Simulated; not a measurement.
ScAlN2, ordered on the rocksalt lattice (P4/mmm) with 4 atoms a cell, relaxed with r2SCAN, was run in a plane-wave code under altered settings. All numbers are computed, without spin polarisation but where a row says otherwise.

```
CELL_PARAMETERS angstrom
3.04461 0.00000 0.00000
0.00000 3.04461 0.00000
0.00000 0.00000 4.31898
ATOMIC_POSITIONS crystal
Sc 0.00000 0.00000 0.00000
N 0.00000 0.00000 0.50000
Al 0.50000 0.50000 0.50000
N 0.50000 0.50000 0.00000
```

The base run's other keys:
```yaml
kpoints:
  mp_grid: { grid: [6, 6, 4] }
hamiltonian:
  xc: pbesol
scf:
  occupations: { method: fixed }
  n_extra_bands: 5
```

It takes 7 iterations with 775 plane waves at 420 eV and 30 k points, and leaves a mean stress of -2.02 GPa. The gap over this mesh is 0.605 eV. It ran on 4 threads of Intel(R) Xeon(R) Platinum 8259CL CPU @ 2.50GHz (Skylake/Cascade Lake), on a shared host.

Outcomes, with energy and stress as changes against the base:

| setting | outcome | ΔF (meV/atom) | Δ mean stress (GPa) | gap on the mesh (eV) | iterations | wall time |
| --- | --- | --- | --- | --- | --- | --- |
| scf.occupations: methfessel_paxton 0.05 | converged | 0.0 | 0.00 | 0.605 | 6 | 0.65 s |
| scf.occupations: gaussian 0.05 | converged | 0.0 | 0.00 | 0.605 | 6 | 0.63 s |
| crystal.symmetry.detect: false | converged | 0.0 | 0.00 | 0.605 | 7 | 1.4 s |
| scf.occupations: gaussian 0.2 | converged | 0.0 | 0.00 | 0.606 | 6 | 0.66 s |
| scf.occupations: gaussian 0.001 | converged | 0.0 | 0.00 | 0.605 | 6 | 0.64 s |
| scf.occupations: cold 0.05 | converged | 0.0 | 0.00 | 0.605 | 6 | 0.65 s |
| basis.ecutrho_ratio: 12 | converged | 0.0 | 0.00 | 0.605 | 7 | 0.77 s |
| kpoints.mp_grid.grid: [3, 3, 3] | converged | +67 | +1.06 | 0.485 | 7 | 0.5 s |
| basis.ecutwfc: 600 | converged | -2.7 | -0.01 | 0.605 | 7 | 0.91 s |
| scf.occupations: methfessel_paxton 0.5 | converged | +0.7 | 0.00 | 0.605 | 6 | 0.64 s |
| scf.convergence.dr2_threshold: 0.0001 | converged, warned | 0.0 | 0.0 | 0.605 | 6 | 0.69 s |
| scf.mixing.ndim: 1 | converged | 0.0 | 0.00 | 0.605 | 16 | 0.81 s |
| scf.occupations: gaussian 1.5 | converged | -28 | +0.26 | – | 6 | 0.69 s |
| scf.max_iter: 1 | not converged | – | – | – | 1 | 0.4 s |

A dash marks a value that wasn't obtained or can't be compared. Stress is positive in compression. The base took 0.63 s.

- kpoints.mp_grid.grid: [3, 3, 3]. The free energy moves by +67 meV an atom, the mean stress by +1.06 GPa (single components by up to 2.4) and the gap on the mesh by -0.120 eV (to 0.485). The mesh is too coarse.
- basis.ecutwfc: 600. 1329 plane waves in place of 775. The free energy moves by -2.7 meV an atom, the mean stress by -0.01 GPa and the gap on the mesh by 0.000 eV (to 0.605). The base cutoff was converged to that degree.
- scf.convergence.dr2_threshold: 0.0001. It converges in 6 iterations against the base's 7. Even so loose a threshold leaves the results unchanged here, which can't be counted on. Warned: force scf threshold loose, stress scf threshold loose.
- scf.occupations: gaussian 1.5. The free energy moves by -28 meV an atom, the mean stress by +0.26 GPa and the gap on the mesh by +0.113 eV (to 0.718). The term −TS is -99 meV an atom. A width of 1.5 eV moves electrons across a gap of 0.61 eV: this is no longer the ground state.
- scf.max_iter: 1. No converged result was reached. It stopped after 1 iteration; the base needs 7. Nothing that it printed is a property of the solid. Error: did not converge after 1 iteration: dr2 = 5.44e-2 (threshold 1.00e-7), under the density mixer `msr1`, which `scf.mixing.algorithm: auto` chose by the deck's other keys (type `scf.mixing.algorithm: msr1` to keep it) […]

Within 1 meV an atom, 0.1 GPa and 0.005 eV of the base stay: scf.occupations: methfessel_paxton 0.05; scf.occupations: gaussian 0.05; crystal.symmetry.detect: false; scf.occupations: gaussian 0.2; scf.occupations: gaussian 0.001; scf.occupations: cold 0.05; basis.ecutrho_ratio: 12; scf.occupations: methfessel_paxton 0.5; scf.convergence.dr2_threshold: 0.0001; scf.mixing.ndim: 1.
